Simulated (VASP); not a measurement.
**CeO: single point with LDA+U**

Crystal: CeO.

```
Ce O
1.0
     2.88810    0.00000    0.00000
     0.00000    2.88810    0.00000
     0.00000    0.00000    2.88810
Ce O
1 1
Cartesian
  0.0000 0.0000 0.0000
  1.4440 1.4440 1.4440
```

The cell comes from a database or a generator and needn't be the stable form of this composition.

```
Program             : VASP 6.6.1
Task                : single point
Functional          : LDA
Potentials or basis : VASP PAW LDA potentials, release 64 (Ce, O)
Cutoff              : 520 eV
k mesh              : 7 × 7 × 7
Occupations         : gaussian, width 0.05 eV
Spin                : collinear spin, ferromagnetic start
Starting moments    : [1.0, 0.0] μB
Fixed moment        : 2 μB
Hubbard terms       : Ce f U = 3 eV
```

```yaml
Pressure: 47.0 GPa
Net_moment: 2.00 μB per cell
Site_moments: Ce +1.85; O -0.02 μB
Valence_electrons_inside_the_program's_atomic_spheres: Ce 10.37; O 5.03
```

Eigenvalues of the final occupation matrices:
| site | spin | trace | eigenvalues |
| --- | --- | --- | --- |
| site 1 f | 1 | 1.27 | 0.02 0.02 0.02 0.04 0.39 0.39 0.39 |
| site 1 f | 2 | 0.11 | 0.01 0.01 0.01 0.01 0.01 0.01 0.03 |

Run time: 34 s on 1 thread of AMD EPYC 9R45 96-Core Processor (Zen 5), on a shared host, peak memory 0.13 GiB.

Caveat: the magnetic or orbital state may not be the lowest; the pressure on the cell as given is tens of GPa; spin-orbit coupling is left out, which moves the levels of the heavy elements; the total moment is fixed, so each spin has its own Fermi level. The state reached can hang on the start; a lower one may exist.
